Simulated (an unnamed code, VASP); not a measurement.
# Si (ladder Si chain): VASP beside the unnamed code

Aim: how closely do two programs agree when they are given the same cell, functional and k mesh? The structure shown is the start of the unnamed-code relaxation below; VASP solves that cell, so the two are compared at the walk's first step. Other levels of theory on this material are compared in a session of their own.

Calculated with the unnamed code; plane waves, with VASP 6.6.1 beside it; PBEsol and r2SCAN.

**1. Set-up**

The cell holds 2 atoms: 2 Si. Its edges and angles: a = 9.000 Å, b = 7.500 Å, c = 2.172 Å, α = 90.0°, β = 90.0°, γ = 90.0°. Vacuum lies along a and b. The structure's axis is c.

**2. The unnamed code: relaxation, PBEsol**

The unnamed code runs on its default PAW (the set named soft_2) files.

The two programs are compared at the cell with which this relaxation starts, whose forces are those of its first step.

input.yaml reads:

```yaml
crystal:
  lattice:
    - [9.0, 0.0, 0.0]
    - [0.0, 7.5, 0.0]
    - [0.0, 0.0, 2.17227]
  atoms:
    - { symbol: Si, position: [0.396893333, 0.5, 0.0], spin: 0.3 }
    - { symbol: Si, position: [0.603106667, 0.5, 0.5], spin: 0.3 }
magnetization:
  spin_polarized: true
kpoints:
  mp_grid: { grid: [1, 1, 37] }
scf:
  occupations: { method: fermi_dirac, width: 0.05 }
hamiltonian:
  xc: pbesol
relax:
  cell: { fix: [a, b, alpha, beta, gamma] }
  max_steps: 60
```

On the command line:

```bash
$ dft run input.yaml --threads 4 --pin off --max-ram 8192MiB --backend cpu --events-out ev --progress --plain --runs-dir out
```

Numbers of over 12 decimals in the logs are rounded to 6 here.

The program printed:

```text
Engine: dft, aarch64-unknown-linux-gnu
Pseudopotentials: kind: paw
Pseudopotential: Si, paw, valence charge 4, recommended cutoff 420 eV (normal), Si.paw
Functional definition: PBEsol
  exchange = pbesol_x
  correlation = pbesol_c
Crystal: 2 atoms, lattice volume = 146.628 Å³
Basis set: ecut = 420 eV, 2909 PW (Γ), exchange–correlation on 128×108×30 points (8 copies of the dense FFT grid, shifted against one another)
Bands: 9, of which v1, the nominal top of the filled ones, is band 4 counted from 1 (3 counted from 0)
Symmetry: 8 space group operations
Space group: Pmma (ITA 51), of the structure as read, at distance tolerance 5.3e-5 Å
Magnetic group: BNS 51.289 (UNI 387), of the structure as read, at distance tolerance 5.3e-5 Å
k-points: 19 of 37
Non-local potential: Si, projectors of the file, l = 0: 2, l = 1: 2, l = 2: 2
PAW form: soft (Blöchl's): semilocal exchange-correlation on the pseudo side does not see the compensation charge
PAW frozen core: Si, regenerated for the run's functional, and the local potential with it (the file was generated under x = pbe(κ = 0.804, μ = 0.219515), c = pbe(β = 0.066725))
PAW one-centre angular grid: Si, 110 points (default); XC on 64 Gauss nodes
Initial density: superposition of atomic densities (neutral atoms: chi_scale 0, normalization atom)
Starting moments: Σ|m| = 0.6 μB on 2 of 2 sites
Initial wavefunctions: pseudopotential atomic-orbital guess
Functional: x = pbesol(κ = 0.804, μ = 0.123457), c = pbesol(β = 0.046)
SCF iter   1: F=—  HF=-1240.386526 eV  |F-HF|=—  |Δ(HF+E_count)|=         —  Δρ=1.73e-2 (↑1.40e-2 ↓1.73e-2)  dr2=3.54e0  dr2_m=1.98e-2  M=0.110 μB ∫|m|=0.110 μB  β_m=0.30  ethr=3.10e-3  ⟨swp⟩=7.7  Hψ=3512  notcnv=0
preconditioner: auto → LDOS  [metal: Δε(μ)=0.086 eV  Ē_g=8.483 eV  σ=0.050 eV  W_gap=0.37  n_scr=16 (ndim 8)  ℏωp=7.8 eV  f_vac=0.482  D(μ)=1.12/eV (n_scr^D=8)]
spin=Collinear: LDOS preconditioning applied to the charge; magnetization (m = ρ↑ − ρ↓) channel mixes plain (no charge-response kernel on spin).
SCF iter   2: F=—  HF=-1239.538990 eV  |F-HF|=—  |Δ(HF+E_count)|=   8.48e-1  Δρ=9.54e-3 (↑7.04e-3 ↓9.54e-3)  dr2=1.01e0  dr2_m=5.92e-3  M=0.200 μB ∫|m|=0.200 μB  β_m=0.30  ethr=3.10e-3  ⟨swp⟩=3.5  Hψ=1051  notcnv=0  defer=5
SCF iter   3: F=—  HF=-1239.225133 eV  |F-HF|=—  |Δ(HF+E_count)|=   3.14e-1  Δρ=3.60e-3 (↑3.02e-3 ↓3.60e-3)  dr2=8.81e-2  dr2_m=3.69e-3  M=0.202 μB ∫|m|=0.202 μB  β_m=0.30  ethr=3.10e-3  ⟨swp⟩=3.3  Hψ=841  notcnv=0  defer=5
SCF iter   4: F=—  HF=-1239.216643 eV  |F-HF|=—  |Δ(HF+E_count)|=   8.49e-3  Δρ=2.14e-3 (↑1.50e-3 ↓2.14e-3)  dr2=1.82e-2  dr2_m=2.81e-3  M=0.157 μB ∫|m|=0.157 μB  β_m=0.30  ethr=1.10e-3  ⟨swp⟩=3.0  Hψ=772  notcnv=0  defer=6
SCF iter   5: F=—  HF=-1239.217541 eV  |F-HF|=—  |Δ(HF+E_count)|=   8.98e-4  Δρ=1.45e-3 (↑1.45e-3 ↓1.42e-3)  dr2=4.99e-3  dr2_m=1.66e-3  M=0.141 μB ∫|m|=0.141 μB  β_m=0.30  ethr=2.27e-4  ⟨swp⟩=3.0  Hψ=675  notcnv=0  defer=7
SCF iter   6: F=—  HF=-1239.220379 eV  |F-HF|=—  |Δ(HF+E_count)|=   2.84e-3  Δρ=8.44e-4 (↑8.44e-4 ↓8.42e-4)  dr2=2.52e-4  dr2_m=9.07e-4  M=0.134 μB ∫|m|=0.134 μB  β_m=0.30  ethr=6.23e-5  ⟨swp⟩=2.7  Hψ=602  notcnv=0  defer=7
SCF iter   7: F=—  HF=-1239.221130 eV  |F-HF|=—  |Δ(HF+E_count)|=   7.51e-4  Δρ=6.75e-4 (↑6.62e-4 ↓6.75e-4)  dr2=6.67e-5  dr2_m=5.80e-4  M=0.121 μB ∫|m|=0.122 μB  β_m=0.30  ethr=3.16e-6  ⟨swp⟩=2.3  Hψ=534  notcnv=0  defer=7
SCF iter   8: F=—  HF=-1239.221729 eV  |F-HF|=—  |Δ(HF+E_count)|=   5.99e-4  Δρ=5.25e-4 (↑5.22e-4 ↓5.25e-4)  dr2=4.03e-6  dr2_m=3.68e-4  M=0.112 μB ∫|m|=0.112 μB  β_m=0.30  ethr=8.33e-7  ⟨swp⟩=2.4  Hψ=570  notcnv=0  defer=7
Mixer restart at iter 8: flushing history
spin-set hold released at iteration 8 (site moments contracting): the magnetisation degrees of freedom join the quasi-Newton model from the next iteration; the mixer history was flushed
SCF iter   9: F=—  HF=-1239.222035 eV  |F-HF|=—  |Δ(HF+E_count)|=   3.06e-4  Δρ=4.26e-4 (↑4.26e-4 ↓4.24e-4)  dr2=4.31e-6  dr2_m=2.42e-4  M=0.103 μB ∫|m|=0.104 μB  β_m=0.52  ethr=5.04e-8  ⟨swp⟩=2.4  Hψ=489  notcnv=0  defer=7
SCF iter  10: F=—  HF=-1239.222695 eV  |F-HF|=—  |Δ(HF+E_count)|=   6.60e-4  Δρ=1.63e-4 (↑1.62e-4 ↓1.63e-4)  dr2=1.37e-6  dr2_m=3.54e-5  M=0.070 μB ∫|m|=0.070 μB  β_m=0.82  ethr=5.04e-8  ⟨swp⟩=3.6  Hψ=628  notcnv=0  defer=7
SCF iter  11: F=—  HF=-1239.222936 eV  |F-HF|=—  |Δ(HF+E_count)|=   2.40e-4  Δρ=9.48e-5 (↑9.48e-5 ↓8.29e-5)  dr2=3.50e-6  dr2_m=1.03e-5  M=0.042 μB ∫|m|=0.042 μB  β_m=0.91  ethr=1.72e-8  ⟨swp⟩=3.9  Hψ=744  notcnv=0  defer=7
SCF iter  12: F=—  HF=-1239.223063 eV  |F-HF|=—  |Δ(HF+E_count)|=   1.27e-4  Δρ=4.13e-5 (↑3.08e-5 ↓4.13e-5)  dr2=5.13e-6  dr2_m=1.34e-6  M=0.015 μB ∫|m|=0.016 μB  β_m=0.81  ethr=1.72e-8  ⟨swp⟩=4.3  Hψ=772  notcnv=0  defer=8
[...]
the starting moments were not kept: the SCF closed with an absolute magnetisation of 5.2e-8 μB, where they sum to 0.6 μB in size (2 sites). That is at most 0.1 of that sum. Measured as dr2_m measures the in/out step, that magnetisation stands 4.6e-16 eV from none, at or under the dr2_threshold of 2.0e-11 eV: it is no larger than a step whose dr2_m would equal this threshold.
SCF 12 converged in 6 iterations: F = -1240.271118 eV  dr2 = 6.48e-12
relax step  12: F+E_penalty+E_count = -1240.27111777 eV  Δ(F+E_penalty+E_count) = -4.138e-3 eV  max|allowed force component| = 3.252e-3 eV/Å  Δτ_max = 0.0000 Å  P = -0.008 GPa  Ω = 166.924 Å³  fix = [a, b, alpha, beta, gamma]  reactions: a -0.235, b +0.153 GPa  stress off target by 5.72e-2 GPa on what of the cell is left free  SCF on the basis re-selected at this cell (its energy is not comparable with the rows above)  (6 SCF iters)
[...]
relax step  13: F+E_penalty+E_count = -1240.27113668 eV  Δ(F+E_penalty+E_count) = -1.891e-5 eV  max|allowed force component| = 1.357e-3 eV/Å  Δτ_max = 0.0002 Å  P = -0.025 GPa  Ω = 167.056 Å³  energy of the carried Pulay correction = -4.194e-6 eV  fix = [a, b, alpha, beta, gamma]  reactions: a -0.225, b +0.153 GPa  (6 SCF iters, dr2 threshold 8.19e-9 eV, accepted)
[...]
relax step  14: F+E_penalty+E_count = -1240.27114029 eV  Δ(F+E_penalty+E_count) = -3.616e-6 eV  max|allowed force component| = 1.353e-3 eV/Å  Δτ_max = 0.0000 Å  P = -0.025 GPa  Ω = 167.056 Å³  fix = [a, b, alpha, beta, gamma]  reactions: a -0.225, b +0.153 GPa  stress off target by 2.44e-3 GPa on what of the cell is left free  SCF on the basis re-selected at this cell (its energy is not comparable with the rows above)  (4 SCF iters)
basis re-selected at this cell: Δ(F+E_penalty+E_count) = -3.616e-6 eV, ΔP = -0.000 GPa vs the last step (what re-selecting the basis moved, of the pressure what is left beyond the Pulay correction that the steps carried, after the strain that the cell walked since its last selection, with what the two solves' SCF thresholds leave and, on support functions, any second-order correction that the steps lacked; it is no m [...]
SCF converged after 4 iterations
Magnetization: -0.0000 μB (4.0000 up, 4.0000 down)
Absolute magnetization: 0.0000 μB (∫|ρ↑−ρ↓|, with the PAW one-centre terms)
Spin contamination: 0.0000 ħ² per cell (⟨S²⟩ above its minimum at these occupations)
Per-site moments (μB) at R_I (Å): [(-9.587692799817033e-8, 0.995069), (-9.587692799517941e-8, 0.995069)]
Free energy (F): -1240.271140 eV
Harris-Foulkes:  -1240.271140 eV  (|F-HF|=5.24e-8)
Internal energy: -1240.265028 eV  (E = F + TS)
E sigma→0 (E₀):  -1240.268084 eV
Entropy (-TS):   -0.006112 eV (-3.056 meV/atom)
Fermi energy:    -1.742108 eV
--- Per-component energies (eV) ---
  E_band       = -51.952174
  E_kinetic    = 76.070595
  E_local      = -420.757239  (includes V_loc(G=0)·N_el)
  E_nonlocal   = 52.870013
  E_hartree    = 166.844625
  E_xc         = -106.939197
  E_vxc        = -90.151809  (∫ρ·V_xc dr)
  E_paw        = -996.587409  (= ΣΔE_a)
  E_vpaw       = -3.672951  (= ΣTr[D̂ρ^β])
  E_aug_tail   = 0.000015  (compensation charges beyond the density's cutoff)
  E_ewald      = -11.829552
  E_core_change = 0.063121  (= ΣΔE_core)
  E_smearing   = -0.006112  (= −TS)
  E_closure    = 0.000000  (closes the sum)
  Σ components = -1240.271140   (vs F -1240.271140, Δ=0.00e0)
--- Forces (eV/Å), atoms counted from 1 ---
  atom   1  Si    -0.00135267     0.00000000     0.00000000
  atom   2  Si     0.00135267    -0.00000000    -0.00000000
  max |Σ_I F_I| component: 2.17e-19 eV/Å
--- Stress (GPa, compression-positive) ---
       -0.225489       0.000000       0.000000
        0.000000       0.153318      -0.000000
        0.000000      -0.000000      -0.002442
  P = ⅓ Tr σ = -0.0249 GPa (-0.249 kbar)
--- Relaxed structure (12 steps of the walk, 11 accepted, 2 SCFs on fresh bases) ---
  F+E_penalty+E_count = -1240.27114029 eV   max|allowed force component| = 1.353e-3 eV/Å   (the final SCF, on the basis selected at the relaxed cell)
  cell:  # Å, volume = 167.0561 Å³
    - [9.0, 0.0, 0.0]
    - [0.0, 7.5, 0.0]
    - [0.0, 0.0, 2.474905]
  atoms:
    - { symbol: Si, position: [0.384960, 0.500000, 0.0] }
    - { symbol: Si, position: [0.615040, 0.500000, 0.500000] }
```

Run time: 20 s. Hardware: 4 threads of Arm Neoverse V1, shared host.

**3. VASP: single point, PBEsol, start cell**

The same cell, functional, mesh and smearing now go to VASP, with its own data sets.

Lines of VASP's logs that name or quote its potential files are left out.

INCAR reads:

```
SYSTEM = Si
PREC = Accurate
ENCUT = 400
EDIFF = 1E-06
NELM = 200
ISMEAR = -1
SIGMA = 0.05
LREAL = .FALSE.
ALGO = Normal
GGA = PS
NBANDS = 11
ISPIN = 2
MAGMOM = -0 -0
LORBIT = 11
LWAVE = .FALSE.
LCHARG = .FALSE.
ISIF = 2
LASPH = .TRUE.
GGA_COMPAT = .FALSE.
KPAR = 2
```

POSCAR reads:

```
Si
1.0
    9.0000000000      0.0000000000      0.0000000000
    0.0000000000      7.5000000000      0.0000000000
    0.0000000000      0.0000000000      2.1722700000
Si
2
Direct
    0.3968933333      0.5000000000      0.0000000000
    0.6031066667      0.5000000000      0.5000000000
```

KPOINTS reads:

```
Automatic mesh
0
Gamma
1 1 37
0 0 0
```

The projector-augmented-wave data sets are Si (PBE family, release 64).

On the command line:

```bash
$ mpirun -np 2 vasp_std
```

The program printed:

```text
[banner, memory and clock lines left out]
running    2 mpi-ranks, on    1 nodes
 distrk:  each k-point on    1 cores,    2 groups
 distr:  one band on    1 cores,    1 groups

 POSCAR found type information on POSCAR Si
 POSCAR found :  1 types and       2 ions
|                                                                             |
|               ----> ADVICE to this user running VASP <----                  |
|                                                                             |
|     You enforced a specific xc type in the INCAR file but a different       |
|     [... a line on the potential file left out ...]
|     I HOPE YOU KNOW WHAT YOU ARE DOING!                                     |
|                                                                             |

 LDA part: xc-table for (Slater+PW92), standard interpolation
 POSCAR, INCAR and KPOINTS ok, starting setup
 FFT: planning ... GRIDC
 FFT: planning ... GRID_SOFT
 FFT: planning ... GRID
 WAVECAR not read
 entering main loop
       N       E                     dE             d eps       ncg     rms          rms(c)
DAV:   1     0.259024703573E+02    0.25902E+02   -0.24738E+03   836   0.405E+02
DAV:   2    -0.734735717369E+01   -0.33250E+02   -0.30079E+02  1249   0.792E+01
DAV:   3    -0.895447255875E+01   -0.16071E+01   -0.15513E+01  1070   0.192E+01
DAV:   4    -0.898606316664E+01   -0.31591E-01   -0.31578E-01  1237   0.345E+00
DAV:   5    -0.898644306117E+01   -0.37989E-03   -0.37988E-03  1184   0.312E-01    0.727E+00
DAV:   6    -0.789111865362E+01    0.10953E+01   -0.18414E+00   932   0.564E+00    0.369E+00
DAV:   7    -0.772387883513E+01    0.16724E+00   -0.78376E-01  1016   0.370E+00    0.126E+00
DAV:   8    -0.771718174222E+01    0.66971E-02   -0.51147E-02  1032   0.133E+00    0.286E-01
DAV:   9    -0.771885662427E+01   -0.16749E-02   -0.28311E-03   948   0.282E-01    0.172E-01
DAV:  10    -0.772158728876E+01   -0.27307E-02   -0.18610E-03   872   0.204E-01    0.514E-02
DAV:  11    -0.772279784423E+01   -0.12106E-02   -0.55068E-04   866   0.111E-01    0.547E-02
DAV:  12    -0.772362351364E+01   -0.82567E-03   -0.17518E-04   898   0.726E-02    0.245E-02
DAV:  13    -0.772394759232E+01   -0.32408E-03   -0.81122E-05   850   0.540E-02    0.153E-02
DAV:  14    -0.772411822281E+01   -0.17063E-03   -0.19834E-05   936   0.290E-02    0.497E-03
DAV:  15    -0.772423055101E+01   -0.11233E-03   -0.13859E-05   865   0.201E-02    0.446E-03
DAV:  16    -0.772424487386E+01   -0.14323E-04   -0.14279E-06  1019   0.617E-03    0.226E-03
DAV:  17    -0.772425287673E+01   -0.80029E-05   -0.14751E-06   898   0.570E-03    0.205E-03
DAV:  18    -0.772425310715E+01   -0.23042E-06   -0.52122E-08  1039   0.149E-03
   1 F= -.77242531E+01 E0= -.77162200E+01  d E =-.160661E-01  mag=    -0.0000
```

Parts of OUTCAR (step 3):

```text
ion  position               nearest neighbor table
   1  0.397  0.500  0.000-   2 2.15   2 2.15
   2  0.603  0.500  0.500-   1 2.15   1 2.15

  LATTYP: Found a simple orthorhombic cell.
 ALAT       =     2.1722700000
 B/A-ratio  =     3.4526094822
 C/A-ratio  =     4.1431313787

 Subroutine GETGRP returns: Found  8 space group operations
 (whereof  4 operations were pure point group operations)

The static configuration has the point symmetry C_2v.
 The point group associated with its full space group is D_2h.

 Found     19 irreducible k-points:

   k-points           NKPTS =     19   k-points in BZ     NKDIM =     19   number of bands    NBANDS=     11

   dimension x,y,z NGX =    60 NGY =   50 NGZ =   14
   dimension x,y,z NGXF=   120 NGYF=  100 NGZF=   28

   ENCUT  =  400.0 eV  29.40 Ry    5.42 a.u.  14.68 12.23  3.54*2*pi/ulx,y,z

   NELECT =       8.0000    total number of electrons

 k-points in reciprocal lattice and weights: Automatic mesh
   0.00000000  0.00000000  0.00000000       0.027
   0.00000000  0.00000000  0.02702703       0.054
   0.00000000  0.00000000  0.05405405       0.054
   0.00000000  0.00000000  0.08108108       0.054
   0.00000000  0.00000000  0.10810811       0.054
   0.00000000  0.00000000  0.13513514       0.054
   0.00000000  0.00000000  0.16216216       0.054
   0.00000000  0.00000000  0.18918919       0.054
   0.00000000  0.00000000  0.21621622       0.054
[...]
0.00000000  0.00000000  0.45945946       0.054
   0.00000000  0.00000000  0.48648649       0.054

 average (electrostatic) potential at core
       1 -90.7870       2 -90.7870

 E-fermi :  -1.5440

 spin component 1
 k-point     1 :       0.0000    0.0000    0.0000
  band No.  band energies     occupation
      1     -15.1907      1.00000
      2      -9.7046      1.00000
      3      -5.8393      1.00000
      4      -4.9276      1.00000
      5      -1.7049      0.96155
      6       1.1164      0.00000
      7       1.6157      0.00000
      8       2.5086      0.00000
      9       3.1439      0.00000
     10       3.7220      0.00000
    ...

 k-point     2 :       0.0000    0.0000    0.0270
  band No.  band energies     occupation
      1     -15.1689      1.00000
      2      -9.6834      1.00000
      3      -5.8179      1.00000
      4      -4.9070      1.00000
      5      -1.6837      0.94240
      6       1.1386      0.00000
      7       1.6294      0.00000
      8       2.5315      0.00000
      9       3.1670      0.00000
     10       3.7449      0.00000
    ...

 k-point     3 :       0.0000    0.0000    0.0541
  band No.  band energies     occupation
      1     -15.1037      1.00000
      2      -9.6200      1.00000
      3      -5.7538      1.00000
      4      -4.8449      1.00000
      5      -1.6201      0.82086
      6       1.2051      0.00000
      7       1.6686      0.00000
      8       2.6002      0.00000
      9       3.2360      0.00000
     10       3.8133      0.00000
    ...

 k-point     4 :       0.0000    0.0000    0.0811
  band No.  band energies     occupation
      1     -14.9951      1.00000
      2      -9.5147      1.00000
      3      -5.6470      1.00000
      4      -4.7415      1.00000
      5      -1.5140      0.35467
      6       1.3156      0.00000
      7       1.7279      0.00000
      8       2.7147      0.00000
      9       3.3510      0.00000
    ...

 k-point     5 :       0.0000    0.0000    0.1081
  band No.  band energies     occupation
      1     -14.8432      1.00000
      2      -9.3678      1.00000
      3      -5.4975      1.00000
      4      -4.5968      1.00000
      5      -1.3656      0.02748
      6       1.4694      0.00000
      7       1.7949      0.00000
      8       2.8750      0.00000
      9       3.5121      0.00000
    ...

 k-point     6 :       0.0000    0.0000    0.1351
  band No.  band energies     occupation
      1     -14.6485      1.00000
      2      -9.1802      1.00000
      3      -5.3052      1.00000
      4      -4.4107      1.00000
      5      -1.1749      0.00062
      6       1.6657      0.00000
      7       1.8444      0.00000
      8       3.0811      0.00000
      9       3.7190      0.00000
    ...

  Total        7.9886958      0.1381395     11.4778521      0.0000000      0.0000000      0.0000000
  in kB       87.2908832      1.5094222    125.4161978      0.0000000      0.0000000      0.0000000
  external PRESSURE =      71.4055011 kB  Pullay stress =       0.0000000 kB

  energy-cutoff  :      400.00
  volume of cell :      146.63
      direct lattice vectors                 reciprocal lattice vectors
     9.000000000  0.000000000  0.000000000     0.111111111  0.000000000  0.000000000
     0.000000000  7.500000000  0.000000000     0.000000000  0.133333333  0.000000000
     0.000000000  0.000000000  2.172270000     0.000000000  0.000000000  0.460347931

 POSITION                                       TOTAL-FORCE (eV/Angst)
 -----------------------------------------------------------------------------------
      3.57204      3.75000      0.00000        -4.373458      0.000000      0.000000
      5.42796      3.75000      1.08614         4.373458      0.000000      0.000000
 -----------------------------------------------------------------------------------
    total drift:                                0.000000     -0.000000      0.000000

  FREE ENERGIE OF THE ION-ELECTRON SYSTEM (eV)
  ---------------------------------------------------
  free  energy   TOTEN  =        -7.7242531072 eV

  energy  without entropy=       -7.7081869736  energy(sigma->0) =       -7.71622004

 total charge
# of ion       s       p       d       tot
------------------------------------------
    1        0.842   0.956   0.000   1.798
    2        0.842   0.956   0.000   1.798
--------------------------------------------------
tot          1.684   1.911   0.000   3.595

 magnetization (x)
# of ion       s       p       d       tot
------------------------------------------
    1        0.000   0.000   0.000   0.000
    2        0.000   0.000   0.000   0.000
--------------------------------------------------
tot          0.000   0.000   0.000   0.000

[... 6 further parts left out ...]
```

[end of part 1 of 2]

[Lines on the potential files, build, host, timing and source positions are cut from VASP's logs without a mark.]

[Logs are printed without paths, hosts, clocks, repeated set-up lines and the standing remarks that a program may print on its own settings, such as how far it seeks lower states.]

[Hosts, paths, dates, database ids (printed as entryN), source tags and the programs' standing remarks are cut or masked in the printed files.]

[VASP runs that did not converge can be left out without a line of their own.]
